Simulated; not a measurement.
The calculation used DFT PBE, scalar-relativistic, plane waves, PAW. All cells share a 420 eV cutoff and Γ-centred k meshes spaced about 0.3 Å⁻¹ or finer (0.25 for metals, 2π included). No spin polarisation in the final relaxations.

Temperature and zero-point effects are left out. All come from trial cells, and lower structures may exist.

Question: Which of these relaxed structures of ScGa3N2 is the lowest in energy?
A.

Space group P-3m1 (No. 164). a = 3.394 Å, b = 3.394 Å, c = 9.480 Å, α = 90.00°, β = 90.00°, γ = 120.00°
```csv
atom,site,symmetry,x,y,z
Sc,1a,-3m.,0.0000,0.0000,0.0000
Ga,2d,3m.,0.3333,0.6667,0.3031
Ga,1b,-3m.,0.0000,0.0000,0.5000
N,2d,3m.,0.3333,0.6667,0.1141
```

B.

Space group P6_3/mmc (No. 194). a = 3.388 Å, b = 3.388 Å, c = 19.142 Å, α = 90.00°, β = 90.00°, γ = 120.00°
```json
{"atom": "Sc", "site": "2a", "symmetry": "-3m.", "x": "0.0000", "y": "0.0000", "z": "0.0000"}
{"atom": "Ga", "site": "4f", "symmetry": "3m.", "x": "0.3333", "y": "0.6667", "z": "0.1501"}
{"atom": "Ga", "site": "2b", "symmetry": "-6m2", "x": "0.0000", "y": "0.0000", "z": "0.7500"}
{"atom": "N", "site": "4f", "symmetry": "3m.", "x": "0.3333", "y": "0.6667", "z": "0.0565"}
```

C.

Space group P6_3/mmc (No. 194). a = 3.185 Å, b = 3.185 Å, c = 18.220 Å, α = 90.00°, β = 90.00°, γ = 120.00°
```tsv
atom	site	symmetry	x	y	z
Sc	2a	-3m.	0.0000	0.0000	0.0000
Ga	4f	3m.	0.6667	0.3333	0.8634
Ga	2b	-6m2	0.0000	0.0000	0.7500
N	4f	3m.	0.6667	0.3333	0.0706
```

Answer: C. It has space group P6_3/mmc (No. 194); the next, A, with space group P-3m1 (No. 164), lies 117 meV/atom higher. Counting N atoms around Ga and Sc (those within 1.25 times the shortest such distance or 1.15 times the sum of covalent radii, 1.27 where that leaves under three; the shortest distance is added where it exceeds 1.18 times the sum of covalent radii; a slash parts the counts of unlike sites), the lowest has Sc 6, Ga 3/6 from 3.8 Å and the next has Sc 6, Ga 1/6 from 4.1 Å.

For metals, differences of a few meV/atom aren't resolved. Cells relaxed within their symmetry can be saddle points. Some structure types and database cells were kept out of the candidates from the start, so a known form may be missing.

Time and hardware: 6 of the runs behind this (PBE cell relaxation; inputs of 6 to 12 atoms) needed 6.3 s to 2.2 min of wall time each (median 30 s), on one thread of Intel Xeon 6975P-C (Granite Rapids). Launch command: `dft run input.yaml --threads 1 --pin off --max-ram 2560MiB --backend cpu --events-out ev --progress --plain --runs-dir out`. The hosts were shared, and the program was a development build.
